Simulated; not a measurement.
The calculation used DFT PBE, scalar-relativistic, plane waves, PAW. All cells share a 420 eV cutoff and Γ-centred k meshes spaced at most about 0.3 Å⁻¹ (2π included). No spin polarisation in the final relaxations.

These are static total energies at zero pressure.

Two relaxed structures of Al₃InN₄:

A.

Space group Cmmm (No. 65). a = 6.036 Å, b = 8.518 Å, c = 3.004 Å, α = 90.00°, β = 90.00°, γ = 90.00°
| atom | site | symmetry | x | y | z |
| --- | --- | --- | --- | --- | --- |
| Al | 4e | ..2/m | 0.2500 | 0.2500 | 0.0000 |
| Al | 2d | mmm | 0.0000 | 0.0000 | 0.5000 |
| In | 2c | mmm | 0.5000 | 0.0000 | 0.5000 |
| N | 4g | 2mm | 0.2272 | 0.0000 | 0.0000 |
| N | 4j | m2m | 0.5000 | 0.2608 | 0.5000 |

B.

Space group I4/mmm (No. 139). a = 4.301 Å, b = 4.301 Å, c = 8.433 Å, α = 90.00°, β = 90.00°, γ = 90.00°
| atom | site | symmetry | x | y | z |
| --- | --- | --- | --- | --- | --- |
| Al | 2a | 4/mmm | 0.0000 | 0.0000 | 0.0000 |
| Al | 4d | -4m2 | 0.0000 | 0.5000 | 0.2500 |
| In | 2b | 4/mmm | 0.5000 | 0.5000 | 0.0000 |
| N | 4e | 4mm | 0.5000 | 0.5000 | 0.2679 |
| N | 4c | mmm. | 0.0000 | 0.5000 | 0.0000 |

Problem. Which would you expect to be lower, and how large is the difference?

Solution. A is lower, by 34 meV/atom. A has Al and In ordered on rock salt sites, space group Cmmm (No. 65), 9.7 Å³/atom and a gap of 2.92 eV on its mesh; B has Al and In ordered on rock salt sites, space group I4/mmm (No. 139), 9.8 Å³/atom and a gap of 2.20 eV. Counting N atoms around Al and In (those within 1.25 times the shortest such distance or 1.15 times the sum of covalent radii; a plus sign parts nearer from farther groups; a slash parts the counts of unlike sites), A has Al 6, In 6 and B has Al 2+4/6, In 6. Both come from invented guesses. A third cell relaxed alike, in P-4m2, lies 283 meV/atom below the lower of the two.

Kohn–Sham gaps at this level usually fall short of measured ones. With atoms moved at random, I4/mmm came back. Other cells relaxed within their symmetry can be saddle points.

Time and hardware: 3 of the runs behind this (PBE cell relaxation; inputs of 8 atoms) needed 65 s to 1.7 min of wall time each, on one thread of Arm Neoverse N1. Launch command: `dft run input.yaml --threads 1 --pin off --max-ram 2560MiB --backend cpu --events-out ev --progress --plain --runs-dir out`. The hosts were shared with other jobs. The program was a development build.
